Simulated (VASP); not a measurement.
Set up this calculation in VASP 6.6.1, as the native input.

```
Task                   : work function
Functional             : PBE
Potentials or basis    : VASP PAW PBE potentials, release 64 (V_sv, N)
Cutoff                 : 520 eV
k mesh                 : 13 × 13 × 1
Occupations            : methfessel-paxton, width 0.1 eV
Spin                   : no spin polarisation
Dipole correction      : yes
Further INCAR settings : ALGO = Normal; EDIFF = 1e-07
```

The structure of VN lies in POSCAR:

```
VN                                      
1.0
    2.9124880100      0.0000000000      0.0000000000
    0.0000000000      2.9124880100      0.0000000000
    0.0000000000      0.0000000000     16.0594400000
  V               N             
     2     2
Direct
     1.0000000000000000    0.0000000000000000    0.4450275165829033
     0.5000000000000000    0.5000000000000000    0.5549724834170966
     0.5000000000000000    0.5000000000000000    0.4306299835891573
     0.0000000000000000    0.0000000000000000    0.5693700164108426
```

The cell was built by a generator and needn't be a form met in nature.

The input as run:

INCAR

```
SYSTEM = VN
PREC = Accurate
ENCUT = 520
EDIFF = 1E-7
ISMEAR = 1
SIGMA = 0.1
LREAL = .False.
LASPH = .True.
NELM = 100
ALGO = Normal
ISIF = 2
LWAVE = .False.
LCHARG = .True.
LDIPOL = .True.
IDIPOL = 3
DIPOL = 0.5 0.5 0.500
GGA = PE
LVHAR = .True.
LVACPOTAV = .True.
KPAR = 2
```

KPOINTS

```
Automatic mesh
0
Gamma
  13 13 1
  0 0 0
```

Potentials or basis: VASP PAW PBE potentials, release 64 (V_sv, N).

Launch:

```console
$ cat potpaw_PBE.64/V_sv/POTCAR potpaw_PBE.64/N/POTCAR > POTCAR
$ mpirun -np 2 vasp_std > vasp.out
```

Results of the run:

| Item | Value |
| --- | --- |
| Largest force | 0.009 eV/Å |
| Work function of the upper face | 3.52 eV |
| Work function of the lower face | 3.52 eV |

Caveat: the run has no spin polarisation.

It took 97 s on 2 MPI ranks on AMD EPYC 7R43 64-Core Processor (Zen 3), on a shared host, peak memory 0.24 GiB a rank.
